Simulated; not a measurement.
All numbers below come from DFT PBE, scalar-relativistic, plane waves, PAW. Each cell gets a short relaxation within its symmetry: 420 eV, a coarse mesh through Γ, smearing of 0.2 eV, at most 16 steps to 0.08 eV/Å and 0.8 GPa. No spin polarisation. Energies are free energies per atom, good to about 0.1 eV/atom between metallic cells, end volumes are rough, and groups of ends are read at 0.1 Å.

Two unrelaxed guesses for Ca2Al2O3:

A.

```cif
data_structure
_symmetry_space_group_name_H-M 'P-3m1'
_symmetry_Int_Tables_number 164
_cell_length_a 4.4916
_cell_length_b 4.4916
_cell_length_c 6.5752
_cell_angle_alpha 90.000
_cell_angle_beta 90.000
_cell_angle_gamma 120.000
_cell_volume 114.88
loop_
_atom_site_label
_atom_site_type_symbol
_atom_site_symmetry_multiplicity
_atom_site_Wyckoff_symbol
_atom_site_fract_x
_atom_site_fract_y
_atom_site_fract_z
_atom_site_occupancy
Ca1 Ca 2 d 0.33333 0.66667 0.05876 1
Al1 Al 2 d 0.33333 0.66667 0.58267 1
O1 O 3 f 0.50000 0.00000 0.50000 1
```

B.

```cif
data_structure
_symmetry_space_group_name_H-M 'I4/mmm'
_symmetry_Int_Tables_number 139
_cell_length_a 5.4198
_cell_length_b 5.4198
_cell_length_c 7.4972
_cell_angle_alpha 90.000
_cell_angle_beta 90.000
_cell_angle_gamma 90.000
_cell_volume 220.22
loop_
_atom_site_label
_atom_site_type_symbol
_atom_site_symmetry_multiplicity
_atom_site_Wyckoff_symbol
_atom_site_fract_x
_atom_site_fract_y
_atom_site_fract_z
_atom_site_occupancy
Ca1 Ca 4 e 0.00000 0.00000 0.82513 1
Al1 Al 4 d 0.00000 0.50000 0.25000 1
O1 O 4 c 0.00000 0.50000 0.00000 1
O2 O 2 b 0.00000 0.00000 0.50000 1
```

Question: Compare their energies before and after the relaxation.

Answer: As given, B is lower by 1.42 eV/atom. Relaxed, A is lower by 0.90 eV/atom, so the order turns round. A goes from P-3m1 at 16.4 Å³/atom to P-3m1 at 22.5 Å³/atom and gains 3.09 eV/atom. B goes from I4/mmm at 15.7 Å³/atom to I4/mmm at 23.2 Å³/atom and gains 0.77 eV/atom. The closest pair in A goes from Al–O at 1.41 Å to Al–O at 1.82 Å. The closest pair in B goes from Al–O at 1.87 Å to Al–O at 1.79 Å. At the end: counting O atoms around Al and Ca (those within 1.25 times the shortest such distance or 1.15 times the sum of covalent radii), A has Ca 3, Al 3 and B has Ca 1, Al 2. The lowest end among all the guesses of this search lies 0.22 eV/atom under the better of the two.

Time and hardware: two of the runs behind this (PBE cell relaxation; inputs of 7 atoms) took 18 s of wall time each, on one thread of Intel Xeon 6975P-C (Granite Rapids). Launch command: `dft run input.yaml --threads 1 --pin off --max-ram 2560MiB --backend cpu --events-out ev --progress --plain --runs-dir out`. The hosts were shared, so the times are rough. The program was a development build.
